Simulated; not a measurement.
EuCo2As2 with scf.occupations, scf.max_iter changed

Level of theory: PBEsol, collinear spin, scalar-relativistic; plane waves to 420 eV (PAW set soft_2), k-mesh 4×4×2 shifted by half a step. These are the settings of the reference run.

Cell:

```
cell
1.0
     3.9577   -3.9577    0.0000
    -3.9577   -3.9577    0.0000
     0.0000    0.0000  -10.2117
Eu Co As
4 8 8
Direct
  0.0000 0.5000 0.5000
  0.5000 0.5000 0.0000
  0.5000 0.0000 0.5000
  0.0000 0.0000 0.0000
  0.7500 0.2500 0.2500
  0.2500 0.2500 0.7500
  0.2500 0.7500 0.2500
  0.7500 0.7500 0.7500
  0.2500 0.2500 0.2500
  0.7500 0.2500 0.7500
  0.7500 0.7500 0.2500
  0.2500 0.7500 0.7500
  0.0000 0.0000 0.6347
  0.5000 0.0000 0.1347
  0.5000 0.5000 0.6347
  0.0000 0.5000 0.1347
  0.0000 0.0000 0.3653
  0.5000 0.0000 0.8653
  0.5000 0.5000 0.3653
  0.0000 0.5000 0.8653
```

The reference run of this cell is solved again as a single point with these keys changed:

| key | reference run | changed run |
| --- | --- | --- |
| scf.occupations | {method: gaussian, width: 0.05} | {method: methfessel_paxton, width: 1.0} |
| scf.max_iter | not typed | 75 |

Task: Does this change matter?

Result: 

```
                                    quantity  reference run  changed run
energy, changed less reference (meV an atom)              0         21.1
                              pressure (GPa)            0.2         -1.1
                        largest force (eV/Å)           0.02         0.12
                        gap on the mesh (eV)           0.00         0.00
                     moment of the cell (μB)          33.65        27.08
```

The energy moves by 21 meV an atom (0.42 eV for the cell); most telling is the moment of the cell, from 33.65 to 27.08. It took 32 iterations. The change was made on purpose as a fault (a smearing of electronvolts); the changed values aren't properties of EuCo2As2.

Caveats: the reference run: 4f shell without a U, which puts 4f levels too near the Fermi level; the reference run: open f or d shells may hold a state above the lowest; a single point, atoms not relaxed again.

Run times: 4 timed runs behind this (inputs of 5 to 20 atoms) took 18 to 71 s of wall time each, on 8 threads of Arm Neoverse V1. For example: PBEsol single point (20 atoms), 18 s; PBEsol cell relaxation (2 runs, 5 atoms), 58 to 71 s each. Launch command: `dft run input.yaml --threads 8 --pin off --max-ram 14336MiB --backend cpu --events-out ev --progress --plain --runs-dir out`. The times give a sense of scale, and aren't a controlled comparison. The hosts were shared, so the times are rough. The program was a development build.
